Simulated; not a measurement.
## Strain and the gap of Zn2SeS (ordering on zincblende)

Zn2SeS, ordered on the zincblende lattice (R3m) with 4 atoms a cell, relaxed with r2SCAN in a PAW code. Space group R3m (No. 160), trigonal; conventional cell a = 3.908 Å, c = 19.162 Å, 21.12 Å³ an atom. Around S lie 4 Zn at 2.33–2.37 Å; around Se lie 4 Zn at 2.42–2.45 Å; around Zn lie 3 S at 2.37 Å and 1 Se at 2.45 Å; around Zn lie 1 S at 2.33 Å and 3 Se at 2.42 Å.

The axes x, y and z are those of this cell:
```
CELL_PARAMETERS angstrom
1.95392 1.12810 6.38727
-1.95392 1.12810 6.38727
0.00000 -2.25619 6.38727
ATOMIC_POSITIONS crystal
S 0.99961 0.99961 0.99961
Se 0.50056 0.50056 0.50056
Zn 0.62861 0.62861 0.62861
Zn 0.12123 0.12123 0.12123
```

Unstrained: The PBE gap is direct at Γ: 1.485 eV. With r2SCAN the gap is 2.035 eV and direct, at Γ. Meshes: PBE 8×8×8, r2SCAN 8×8×8. Strains are changes of length per length, and xy shears are angles. After each strain the atoms were relaxed again with r2SCAN within the symmetry that the strain leaves, so tilts or polar shifts that break it weren't tested; points keep the names that they have in the unstrained zone. The cell comes from a prototype generator: it can be a known phase or a hypothetical one. Spin polarisation is off.

Changes of the least gap in eV (an overlap counts as a negative gap):

| strain | volume change (%) | space group | PBE | r2SCAN | energy rise, r2SCAN (meV/atom) |
| --- | --- | --- | --- | --- | --- |
| xy shear, engineering strain (angle) +4.93 % | -0.1 | P1 | -0.155 | -0.162 | 5.9 |

Xy shear, engineering strain (angle) +4.93 %. r2SCAN: the gap goes from 2.035 to 1.873 eV (-0.162 eV); with r2SCAN the top three valence levels at Γ, grouped 2+1 from the top over 203 meV, become 1+1+1 over 349 meV. Stress change with r2SCAN, compression positive: xx -0.03, yy +0.10, zz 0.00, xy -1.82, xz +0.59 GPa.

Spin-orbit coupling is left out.

The splittings at Γ are without spin-orbit coupling, which regroups them where it is of like size or larger.

Wall-clock times with 4 atoms in the input: PBE band structure, 6.2 s on 2 threads; PBE single point, 15 s on 4 threads; r2SCAN single point (2 runs), 10 to 37 s each on 2 to 4 threads; PBE relaxation, 25 s on 2 threads; r2SCAN relaxation, 32 s on 2 threads. They ran on Intel Xeon 6975P-C (Granite Rapids), where recorded. Launch command of the longest: `dft run input.yaml --threads 4 --pin off --max-ram 3686MiB --backend cpu --events-out ev --progress --plain --runs-dir out`. This isn't a like-for-like benchmark. Some hosts were shared, and the program was a development build.
